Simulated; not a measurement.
# Mn, hcp: geometry optimisation

Theory: DFT, r2SCAN, plane waves (500 eV) with PAW, scalar-relativistic. The PAW files were generated under PBE, with cores re-solved for the functional.

k-point mesh 14×14×8, Fermi-Dirac smearing 0.05 eV, starting moments 3.00, -3.00 μB. Cell and atoms relax.

Starting structure:

```yaml
crystal:
  lattice:
    - [2.5517868831, 0.0, 0.0]
    - [-1.2758934415, 2.2099122658, 0.0]
    - [0.0, 0.0, 4.1670679801]
  atoms:
    - { symbol: Mn, position: [0.3333333333, 0.6666666667, 0.25], spin: 3.0 }
    - { symbol: Mn, position: [0.6666666667, 0.3333333333, 0.75], spin: -3.0 }
hamiltonian:
  xc: r2scan
  pseudopotentials:
    kind: paw
    paw:
      Mn: "pseudopotentials/Mn.paw"
basis:
  ecutwfc: 500
  fft_grid_basis: typed
kpoints:
  mp_grid: { grid: [14, 14, 8], shift: [0, 0, 0] }
magnetization:
  spin_polarized: true
scf:
  occupations: { method: fermi_dirac, width: 0.05 }
relax:
  max_steps: 60
  f_tol: 0.01
  cell: {}
output:
  write_density: true
  write_potential: true
  elf: true
  volumetric_format: npy
```

Task: The pressure at the start is 16.3 GPa. By how much does the volume change?

Result: From 11.75 to 14.82 Å³ per atom, 26.1 %. The final cell has a = 2.828 Å, c = 4.279 Å (c/a = 1.513).

Task: How much energy does the relaxation gain?

Result: 204.5 meV per atom.

Path of the relaxation (the plane waves are chosen anew near the end, which can shift the energy a little):

```json
{"step": "0", "E − E(final) (meV/atom)": "204.52", "V (Å³/atom)": "11.750", "P (GPa)": "16.33", "max force (eV/Å)": "0.000"}
{"step": "1", "E − E(final) (meV/atom)": "128.07", "V (Å³/atom)": "12.416", "P (GPa)": "14.73", "max force (eV/Å)": "0.000"}
{"step": "2", "E − E(final) (meV/atom)": "23.24", "V (Å³/atom)": "13.767", "P (GPa)": "5.70", "max force (eV/Å)": "0.000"}
{"step": "3", "E − E(final) (meV/atom)": "4.84", "V (Å³/atom)": "14.740", "P (GPa)": "0.07", "max force (eV/Å)": "0.000"}
{"step": "4", "E − E(final) (meV/atom)": "3.41", "V (Å³/atom)": "14.823", "P (GPa)": "-0.12", "max force (eV/Å)": "0.000"}
{"step": "5", "E − E(final) (meV/atom)": "3.37", "V (Å³/atom)": "14.794", "P (GPa)": "-0.01", "max force (eV/Å)": "0.000"}
{"step": "6", "E − E(final) (meV/atom)": "0.01", "V (Å³/atom)": "14.794", "P (GPa)": "0.10", "max force (eV/Å)": "0.000"}
{"step": "7", "E − E(final) (meV/atom)": "0.02", "V (Å³/atom)": "14.818", "P (GPa)": "0.00", "max force (eV/Å)": "0.000"}
{"step": "8", "E − E(final) (meV/atom)": "0.00", "V (Å³/atom)": "14.818", "P (GPa)": "0.00", "max force (eV/Å)": "0.000"}
```

Task: Which magnetic state does it end in?

Result: antiferromagnetic, largest moment 3.71 μB in the atomic sphere; moments 3.71, -3.71 μB.

Time and hardware: the r2SCAN relaxation behind this (2 atoms in its input) took 7.1 min on one thread of Intel Xeon Platinum 8259CL (Skylake/Cascade Lake). Launch command: `dft run input.yaml --threads 1 --pin off --max-ram 3584MiB --backend cpu --events-out ev --progress --plain --runs-dir out`. The host was shared, and the program was a development build.
